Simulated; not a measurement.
# An added N started as a split pair with a N atom in β-Si3N4, 43 atoms, charge +1 (first site at 0.700, 0.670, 0.417 in fractions of the cell)

All numbers come from an electronic-structure code (PAW, plane waves, no spin–orbit coupling) at the single k point (¼, ¼, ¼) without its symmetry partners. The atoms were relaxed with PBEsol in a fixed cell; other functionals are single points on those atoms unless said otherwise. The valence top and gap of the host come from its small cell on a dense mesh, with the band extrema sought between the mesh points, lined up by the mean potential, PBEsol gap 4.19 eV, HSE06 gap 5.76 eV, r²SCAN gap 4.98 eV. The charge correction uses an assumed dielectric constant of 8.

Cell: a = 7.625 Å, b = 7.625 Å, c = 8.731 Å, α = 90.00°, β = 90.00°, γ = 120.00°.

Nearest atoms after relaxation, from the placed atom (for vacancies from the middle of the vacant sites): N at 1.24 Å, Si at 1.69 Å, Si at 1.80 Å, N at 2.46 Å, N at 2.53 Å, N at 2.59 Å, N at 2.65 Å, Si at 2.76 Å.

Chemical potentials μ are those of reference phases of the elements at zero temperature by the same functional (the usual solids, diamond for C, grey Sn, and the molecules H2, N2, O2, F2, Cl2, Br2 and S8).

| functional | E(defect) − E(host) − Σ nμ + q·E_VBM (eV) | monopole (eV) | alignment (eV) | formation energy at E_F = VBM (eV) | moment (μB) | wall time, shared host |
| --- | --- | --- | --- | --- | --- | --- |
| PBEsol | 4.14 | 0.33 | 0.08 | 4.55 | 0 (no spin) | 11 s on NVIDIA GB300 (relaxation) |
| HSE06 | 3.91 | 0.33 | 0.11 | 4.35 | 0 (no spin) | 11 s on NVIDIA GB300 |
| r²SCAN | 4.50 | 0.33 | 0.09 | 4.92 | 0 (no spin) | 3.8 s on NVIDIA GB300 |

HSE06 one-electron levels near the gap (the ten most localised at most), from the host's valence top, not corrected for the charge's images:

```
level (eV)  spin  filling  atoms sharing it  element of the atom with most weight
      2.51  both     0.00               3.5                                     N
```

r²SCAN one-electron levels near the gap (the ten most localised at most), from the host's valence top, not corrected for the charge's images:

```tsv
level (eV)	spin	filling	atoms sharing it	element of the atom with most weight
-0.27	both	2.00	12.7	N
1.49	both	0.00	3.7	N
5.27	both	0.00	16.9	spread
```

All elements are taken at their own reference at once; growth conditions shift these energies, within the limits that competing phases set.

One k point and a cell of this size can leave errors of several tenths of an eV in such numbers.
